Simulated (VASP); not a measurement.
# C: phonon-limited transport, 4 variants

C, Fd-3m (no. 227), 2 atoms in the cell. PBEsol, Boltzmann transport, phonon-limited lifetimes; PAW potentials C (PBE set).

| Variation | Electron mobility at 300 K (cm^2/(V s)) | Hole mobility at 300 K (cm^2/(V s)) | Electrons less holes for that mobility (10^18 cm^-3) | Holes less electrons for that mobility (10^18 cm^-3) | Seebeck coefficient under electron doping at 300 K (uV/K) | Time (s) |
|---|---|---|---|---|---|---|
| six relaxation-time approximations in one run (SERTA shown) | 2218 | 2940 | 0.10 | 0.10 | -678 | 578 |
| pseudo matrix elements (VDQ) | 2219 | 2942 | 0.10 | 0.10 | -678 | 566 |
| tetrahedra beside two broadenings (tetrahedra shown) | 2218 | 2940 | 0.10 | 0.10 | -678 | 1190 |
| range of doping | 2127 | 2893 | 1.00 | 1.00 | -483 | 703 |

Limits: The supercell of the potential isn't shown to be converged; convergence in the dense mesh isn't shown: a finer one can change the values by tens of percent, and electrons in a sharp valley severalfold; scattering by impurities isn't included.

## Input of the first row

INCAR.step1:
```
SYSTEM = C
ALGO     = Normal         ! electronic algorithm
EDIFF    = 1E-8           ! SCF threshold, eV
EDIFFG   = -0.001         ! ionic threshold
EFERMI   = MIDGAP       
ENCUT    = 520            ! plane-wave cutoff, eV
GGA      = PS             ! functional
IBRION   = 2              ! ionic algorithm
ISIF     = 3              ! what is computed and relaxed
ISMEAR   = 0              ! smearing method
LASPH    = .True.         ! aspherical terms in the spheres
LCHARG   = .False.        ! write CHGCAR
LREAL    = .False.        ! projectors in reciprocal space
LWAVE    = .False.        ! write WAVECAR
NELM     = 100            ! most SCF steps
NSW      = 60             ! ionic steps
PREC     = Accurate       ! precision mode
SIGMA    = 0.01           ! smearing width, eV
```

INCAR.step2:
```
SYSTEM = C
ALGO     = Normal         ! electronic algorithm
EDIFF    = 1E-7           ! SCF threshold, eV
EFERMI   = MIDGAP       
ELPH_POT_GENERATE= .True.       
ELPH_POT_LATTICE= 0.0000000000 1.7783250637 1.7783250637 1.7783250637 0.0000000000 1.7783250637 1.7783250637 1.7783250637 0.0000000000
ENCUT    = 520            ! plane-wave cutoff, eV
GGA      = PS             ! functional
IBRION   = 6              ! ionic algorithm
ISMEAR   = 0              ! smearing method
KPAR     = 4            
LASPH    = .True.         ! aspherical terms in the spheres
LCHARG   = .False.        ! write CHGCAR
LREAL    = .False.        ! projectors in reciprocal space
LWAVE    = .False.        ! write WAVECAR
NELM     = 100            ! most SCF steps
NFREE    = 2            
NSW      = 1              ! ionic steps
POTIM    = 0.015          ! step
PREC     = Accurate       ! precision mode
SIGMA    = 0.01           ! smearing width, eV
```

INCAR.step3:
```
SYSTEM = C
ALGO     = Normal         ! electronic algorithm
EDIFF    = 1E-8           ! SCF threshold, eV
EFERMI   = MIDGAP       
ELPH_FERMI_NEDOS= 2001         
ELPH_ISMEAR= -24          
ELPH_MODE= TRANSPORT    
ELPH_SCATTERING_APPROX= SERTA MRTA_LAMBDA MRTA_TAU ERTA_LAMBDA ERTA_TAU CRTA
ELPH_SELFEN_CARRIER_DEN= -1e17 1e17   
ELPH_SELFEN_TEMPS= 200 300 400  
ENCUT    = 520            ! plane-wave cutoff, eV
GGA      = PS             ! functional
ISMEAR   = 0              ! smearing method
KPAR     = 8            
LASPH    = .True.         ! aspherical terms in the spheres
LCHARG   = .False.        ! write CHGCAR
LREAL    = .False.        ! projectors in reciprocal space
LWAVE    = .False.        ! write WAVECAR
NELM     = 100            ! most SCF steps
PREC     = Accurate       ! precision mode
SIGMA    = 0.01           ! smearing width, eV
TRANSPORT_NEDOS= 501           
```

KPOINTS.step1:
```
k-points
0
Gamma
  14 14 14
```

KPOINTS.step2:
```
Automatic mesh
0
Gamma
  3 3 3
  0 0 0
```

KPOINTS.step3:
```
k-points
0
Gamma
  9 9 9
```

KPOINTS_ELPH:
```
Automatic mesh
0
Gamma
  31 31 31
  0 0 0
```

POSCAR.step1:
```
C
1.0
    0.0000000000      1.7833700000      1.7833700000
    1.7833700000      0.0000000000      1.7833700000
    1.7833700000      1.7833700000      0.0000000000
C
2
Direct
    0.7500000000      0.7500000000      0.7500000000
    0.5000000000      0.5000000000      0.5000000000
```

POSCAR.step2:
```
C
 1.0000000000000000
     0.0000000000000000    5.3349751911152472    5.3349751911152472
     5.3349751911152472    0.0000000000000000    5.3349751911152472
     5.3349751911152472    5.3349751911152472    0.0000000000000000
 C
  54
Direct
  0.2500000000000000  0.2500000000000000  0.2500000000000000
  0.2500000000000001  0.2500000000000001  0.5833333333333333
  0.2500000000000001  0.2500000000000001  0.9166666666666665
  0.2500000000000001  0.5833333333333335  0.2499999999999999
  0.2500000000000001  0.5833333333333334  0.5833333333333331
  0.2500000000000001  0.5833333333333335  0.9166666666666665
  0.2500000000000000  0.9166666666666665  0.2500000000000001
  0.2500000000000001  0.9166666666666669  0.5833333333333331
  0.2499999999999999  0.9166666666666666  0.9166666666666666
  0.5833333333333335  0.2500000000000001  0.2499999999999999
  0.5833333333333334  0.2500000000000001  0.5833333333333331
  0.5833333333333335  0.2500000000000001  0.9166666666666665
  0.5833333333333333  0.5833333333333333  0.2500000000000001
  0.5833333333333333  0.5833333333333333  0.5833333333333333
  0.5833333333333333  0.5833333333333333  0.9166666666666666
  0.5833333333333336  0.9166666666666666  0.2499999999999999
  0.5833333333333333  0.9166666666666666  0.5833333333333333
  0.5833333333333333  0.9166666666666666  0.9166666666666666
  0.9166666666666665  0.2499999999999999  0.2500000000000001
  0.9166666666666669  0.2500000000000001  0.5833333333333331
  0.9166666666666666  0.2499999999999999  0.9166666666666666
  0.9166666666666666  0.5833333333333336  0.2499999999999999
  0.9166666666666666  0.5833333333333333  0.5833333333333333
  0.9166666666666666  0.5833333333333333  0.9166666666666666
  0.9166666666666666  0.9166666666666666  0.2499999999999999
  0.9166666666666666  0.9166666666666666  0.5833333333333333
  0.9166666666666666  0.9166666666666666  0.9166666666666666
  0.1666666666666667  0.1666666666666667  0.1666666666666667
  0.1666666666666667  0.1666666666666667  0.4999999999999999
  0.1666666666666667  0.1666666666666667  0.8333333333333333
  0.1666666666666667  0.4999999999999999  0.1666666666666667
  0.1666666666666666  0.4999999999999999  0.4999999999999999
  0.1666666666666665  0.4999999999999999  0.8333333333333335
  0.1666666666666666  0.8333333333333331  0.1666666666666668
  0.1666666666666666  0.8333333333333335  0.4999999999999999
  0.1666666666666669  0.8333333333333335  0.8333333333333331
  0.4999999999999999  0.1666666666666667  0.1666666666666667
  0.4999999999999999  0.1666666666666666  0.4999999999999999
  0.4999999999999999  0.1666666666666665  0.8333333333333335
  0.4999999999999999  0.4999999999999999  0.1666666666666666
  0.4999999999999999  0.4999999999999999  0.4999999999999999
  0.4999999999999999  0.4999999999999999  0.8333333333333335
  0.4999999999999999  0.8333333333333335  0.1666666666666666
  0.5000000000000000  0.8333333333333335  0.4999999999999998
  0.5000000000000002  0.8333333333333335  0.8333333333333331
  0.8333333333333333  0.1666666666666667  0.1666666666666667
  0.8333333333333335  0.1666666666666665  0.5000000000000000
  0.8333333333333335  0.1666666666666669  0.8333333333333331
  0.8333333333333335  0.4999999999999999  0.1666666666666666
  0.8333333333333335  0.5000000000000000  0.4999999999999998
  0.8333333333333335  0.5000000000000002  0.8333333333333331
  0.8333333333333333  0.8333333333333333  0.1666666666666667
  0.8333333333333333  0.8333333333333333  0.5000000000000001
  0.8333333333333333  0.8333333333333333  0.8333333333333333
```

Commands (each step's output is kept before the next begins):
```
cat potpaw_PBE.64/C/POTCAR > POTCAR
cp INCAR.step1 INCAR
cp KPOINTS.step1 KPOINTS
cp POSCAR.step1 POSCAR
mpirun -np 8 vasp_std > vasp.out
cp CONTCAR POSCAR
cp INCAR.step2 INCAR
cp KPOINTS.step2 KPOINTS
cp POSCAR.step2 POSCAR
mpirun -np 8 vasp_std > vasp.out
cp CONTCAR_ELPH POSCAR
cp INCAR.step3 INCAR
cp KPOINTS.step3 KPOINTS
mpirun -np 8 vasp_std > vasp.out
```

Changes of the last row against the first:
```
(step 3)
- ELPH_SCATTERING_APPROX = SERTA MRTA_LAMBDA MRTA_TAU ERTA_LAMBDA ERTA_TAU CRTA
- ELPH_SELFEN_CARRIER_DEN = -1e17 1e17
- ELPH_SELFEN_TEMPS = 200 300 400
+ ELPH_SCATTERING_APPROX = SERTA
+ ELPH_SELFEN_CARRIER_DEN = -1e20 -1e19 -1e18 -1e16 1e16 1e18 1e19 1e20
+ ELPH_SELFEN_TEMPS = 300 500
```

VASP 6.6.1 took 578 s on 8 cores (Intel Xeon 6975P-C (Granite Rapids)), a shared host.
